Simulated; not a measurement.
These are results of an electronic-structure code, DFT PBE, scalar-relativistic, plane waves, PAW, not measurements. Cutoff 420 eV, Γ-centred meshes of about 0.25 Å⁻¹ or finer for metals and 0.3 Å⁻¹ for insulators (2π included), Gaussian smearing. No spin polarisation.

These are static total energies at zero pressure.

Two relaxed structures of Si₅Mo₂:

A.

```
Si Mo
1.0
    -1.61865    1.61865    9.13420
     1.61865   -1.61865    9.13420
     1.61865    1.61865   -9.13420
Si Mo
5 2
Direct
  0.28629 0.28629 0.00000
  0.71371 0.71371 0.00000
  0.00000 0.00000 0.00000
  0.42971 0.42971 0.00000
  0.57029 0.57029 0.00000
  0.85825 0.85825 0.00000
  0.14175 0.14175 0.00000
```

B.

```
Si Mo
1.0
    -3.13675    3.13675    2.67474
     3.13675   -3.13675    2.67474
     3.13675    3.13675   -2.67474
Si Mo
5 2
Cartesian
  -1.2542 1.2542 2.6747
  1.2542 -1.2542 2.6747
  1.2542 1.2542 2.6747
  1.8825 1.8825 0.0000
  0.0000 0.0000 0.0000
  3.1367 0.0000 1.3374
  0.0000 3.1367 1.3374
```

Task: Which form is favoured at zero pressure, and by what margin per atom?

Result: A is lower, by 0.50 eV/atom. A has space group I4/mmm (No. 139), 13.7 Å³/atom and no gap on its mesh; B has space group I4/mmm (No. 139), 15.0 Å³/atom and no gap. Counting Si atoms around Mo (those within 1.25 times the shortest such distance or 1.15 times the sum of covalent radii, 1.27 where that leaves under three), A has Mo 10 and B has Mo 8. B holds Si–Si units of three or more atoms (shortest 2.51 Å); in A the shortest Si–Si distance is 2.57 Å, near bonding range too. The denser one is the lower, and pressure would at first widen the difference. Both come from trial cells of a structure search.

Trial moments fell under 0.15 μB along the way in I4/mmm; another start might hold them. With atoms moved at random, A ended within 5 meV/atom of its own energy, in a cell of lower symmetry. Other cells relaxed within their symmetry can be saddle points.

Wall-clock times, where recorded: PBE single point (2 runs, 7 atoms), 7.8 to 25 s each on one thread; PBE cell relaxation (2 runs, 7 atoms), 49 s to 2 min each on one thread; PBE phonon run, 11 min on 3 threads. They ran on Intel Xeon Platinum 8488C (Sapphire Rapids). Launch command of the longest: `dft run input.yaml --threads 3 --pin off --max-ram 7680MiB --backend cpu --events-out ev --progress --plain --runs-dir out`. This isn't a like-for-like benchmark. The hosts were shared with other jobs. The program was a development build.
